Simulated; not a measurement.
## 5 guesses for Cd2Se3S and where they end

Level of theory: DFT PBE, scalar-relativistic, plane waves, PAW. Settings: cutoff 420 eV, Γ-centred meshes spaced at most about 0.3 Å⁻¹, and about 0.25 Å⁻¹ or finer for metals (2π included), Gaussian smearing. No spin polarisation in the final relaxations.

Each guess was relaxed in cell and atoms at zero pressure, within the symmetry of its start. All energies are static (0 K, no zero-point motion). Coordination counts S or Se atoms around Cd (for each partner element, those within 1.25 times its shortest distance or 1.15 times the sum of covalent radii, where it is the nearest in units of that sum or under 1.3; the shortest distance is added where it is long for a bond).

| guess | made from | start group | V start (Å³/atom) | end group | V end (Å³/atom) | coordination at the end | gap on mesh (eV) | E over the lowest end (meV/atom) |
| --- | --- | --- | --- | --- | --- | --- | --- | --- |
| 1 | Zr2CuSb3 type | P-4m2 | 25.5 | P-4m2 | 27.7 | Cd 5 | 0 | 0 |
| 2 | random cell | P-6m2 | 31.9 | P-6m2 | 30.8 | Cd 3 | 0 | 327 |
| 3 | random cell | R-3m | 27.6 | ? | ? | ? | ? | ? |
| 4 | CsCu3O2 type | P-3m1 | 31.1 | P-3m1 | 25.0 | Cd 6 | 0 | 264 |
| 5 | LaB2Rh3 type | P6/mmm | 24.5 | P6/mmm | 23.4 | Cd 9 from 3.1 Å | 0 | 271 |

Guess 3 as it starts:

```cif
data_structure
_symmetry_space_group_name_H-M 'R-3m:H'
_symmetry_Int_Tables_number 166
_cell_length_a 6.8651
_cell_length_b 6.8651
_cell_length_c 12.1778
_cell_angle_alpha 90.000
_cell_angle_beta 90.000
_cell_angle_gamma 120.000
_cell_volume 497.05
loop_
_atom_site_label
_atom_site_type_symbol
_atom_site_symmetry_multiplicity
_atom_site_Wyckoff_symbol
_atom_site_fract_x
_atom_site_fract_y
_atom_site_fract_z
_atom_site_occupancy
Cd1 Cd 6 c 0.33333 0.66667 0.39470 1
Se1 Se 9 e 0.16667 0.33333 0.33333 1
S1 S 3 a 0.00000 0.00000 0.00000 1
```

Task: Predict the end of this guess and its energy over the lowest end.

Result: It ends in space group R-3m (No. 166), with a = 6.119 Å, c = 14.092 Å, 25.4 Å³/atom and no gap. It lies 0.36 eV/atom over the lowest end, above guess 2 and so the highest of the set. Counting S or Se atoms around Cd, this end has Cd 4 and the lowest (guess 1) has Cd 5.

```cif
data_structure
_symmetry_space_group_name_H-M 'R-3m:H'
_symmetry_Int_Tables_number 166
_cell_length_a 6.1186
_cell_length_b 6.1186
_cell_length_c 14.0918
_cell_angle_alpha 90.000
_cell_angle_beta 90.000
_cell_angle_gamma 120.000
_cell_volume 456.87
loop_
_atom_site_label
_atom_site_type_symbol
_atom_site_symmetry_multiplicity
_atom_site_Wyckoff_symbol
_atom_site_fract_x
_atom_site_fract_y
_atom_site_fract_z
_atom_site_occupancy
Cd1 Cd 6 c 0.33333 0.66667 0.48789 1
Se1 Se 9 e 0.16667 0.33333 0.33333 1
S1 S 3 a 0.00000 0.00000 0.00000 1
```

Formation energies are uncorrected and refer to the elements' standard structures at the same level.

Task: Is the lowest end bound against the elements?

Result: Yes: its formation energy is −0.10 eV/atom. It lies below the elements, which doesn't yet make it stable against other compounds or structures.

For metals, differences of a few meV/atom aren't resolved. No dispersion correction is applied, so the spacing and binding between layers, chains or molecules are poorly described (P-4m2), and this can change margins and order among such cells. The reference forms of S and Se are held partly by dispersion forces, which this level lacks. Cells relaxed within their symmetry can be saddle points. A lower structure may well exist outside this small set. Some candidate types were left out of the draw beforehand, so a known form may be missing.

Run times: 5 of the runs behind this (PBE cell relaxation; inputs of 6 atoms) took 4.1 to 9.3 min of wall time each (median 7 min), on one thread of Arm Neoverse V1. Launch command: `dft run input.yaml --threads 1 --pin off --max-ram 2560MiB --backend cpu --events-out ev --progress --plain --runs-dir out`. The hosts were shared with other jobs. The program was a development build.
